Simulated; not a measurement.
Computed with DFT PBE, scalar-relativistic, plane waves, PAW. All cells share a 420 eV cutoff and Γ-centred k meshes spaced at most about 0.3 Å⁻¹ (about 0.25 or finer for metals, 2π included). No spin polarisation.

Each guess is relaxed in cell and atoms at zero pressure, on a coarse mesh first where it starts far from rest and then on a converged one. The steps can't lower the symmetry of the start, but it can rise. Energies are static (0 K, no zero-point motion).

Two unrelaxed guesses for Hf3SnSe8:

A.

```cif
data_structure
_symmetry_space_group_name_H-M 'P2/m'
_symmetry_Int_Tables_number 10
_cell_length_a 6.1652
_cell_length_b 7.6570
_cell_length_c 6.6312
_cell_angle_alpha 90.000
_cell_angle_beta 90.000
_cell_angle_gamma 90.000
_cell_volume 313.04
loop_
_atom_site_label
_atom_site_type_symbol
_atom_site_symmetry_multiplicity
_atom_site_Wyckoff_symbol
_atom_site_fract_x
_atom_site_fract_y
_atom_site_fract_z
_atom_site_occupancy
Hf1 Hf 2 i 0.00000 0.75000 0.00000 1
Hf2 Hf 1 c 0.00000 0.00000 0.50000 1
Sn1 Sn 1 f 0.00000 0.50000 0.50000 1
Se1 Se 2 m 0.25000 0.00000 0.83333 1
Se2 Se 4 o 0.25000 0.75000 0.33333 1
Se3 Se 2 n 0.25000 0.50000 0.83333 1
```

B.

```cif
data_structure
_symmetry_space_group_name_H-M 'P2/m'
_symmetry_Int_Tables_number 10
_cell_length_a 6.6315
_cell_length_b 3.8287
_cell_length_c 12.3291
_cell_angle_alpha 90.000
_cell_angle_beta 90.000
_cell_angle_gamma 90.000
_cell_volume 313.04
loop_
_atom_site_label
_atom_site_type_symbol
_atom_site_symmetry_multiplicity
_atom_site_Wyckoff_symbol
_atom_site_fract_x
_atom_site_fract_y
_atom_site_fract_z
_atom_site_occupancy
Hf1 Hf 1 a 0.00000 0.00000 0.00000 1
Hf2 Hf 1 c 0.00000 0.00000 0.50000 1
Hf3 Hf 1 e 0.50000 0.50000 0.00000 1
Sn1 Sn 1 h 0.50000 0.50000 0.50000 1
Se1 Se 2 n 0.16667 0.50000 0.12450 1
Se2 Se 2 n 0.16667 0.50000 0.62450 1
Se3 Se 2 m 0.66667 0.00000 0.12450 1
Se4 Se 2 m 0.66667 0.00000 0.62450 1
```

Question: Where do they end, and which end is lower?

Answer: B ends lower, by 11 meV/atom. A: P2/m at 26.1 Å³/atom → P2/m at 29.9 Å³/atom; B: P2/m at 26.1 Å³/atom → P2/m at 29.6 Å³/atom. Counting Se atoms around Hf and Sn (those within 1.25 times the shortest such distance or 1.15 times the sum of covalent radii, 1.27 where that leaves under three), the end of A and the end of B both have Hf 6, Sn 6. End of A. Conventional cell: a = 6.586 Å, b = 7.628 Å, c = 7.153 Å, β = 90.0°. Hf on a site of symmetry 2 has 6 Se at 2.69–2.71 Å; Sn is surrounded by 6 Se at 2.74–2.75 Å; Se on a site of symmetry m is surrounded by 3 Hf at 2.69–2.70 Å; 3 more sites not described. End of B. Conventional cell: a = 6.624 Å, b = 3.783 Å, c = 14.179 Å, β = 90.7°. Hf on its first site is surrounded by 6 Se at 2.69–2.70 Å; around Sn lie 6 Se at 2.72–2.78 Å; Se on its first site is surrounded by 3 Hf at 2.69–2.70 Å; 5 more sites not described.

Cells without such a test can be saddle points. Shaken at random and relaxed again, the end of B came back. Neither end is the lowest form computed: that has Hf and Sn ordered on cadmium iodide sites, space group P-3m1 (No. 164) and lies 25 meV/atom below the better end. The k mesh leaves some 4 meV/atom of noise in the energy of each metallic cell. Weakly bound directions are ill-defined at this level, which has no dispersion term (P2/m at 29.6 Å³/atom, P2/m at 29.9 Å³/atom), and this can change margins and order among such cells. Spin–orbit coupling, which can matter for Hf, is left out. Some types were kept out of the candidates beforehand, so the set may lack a known form.
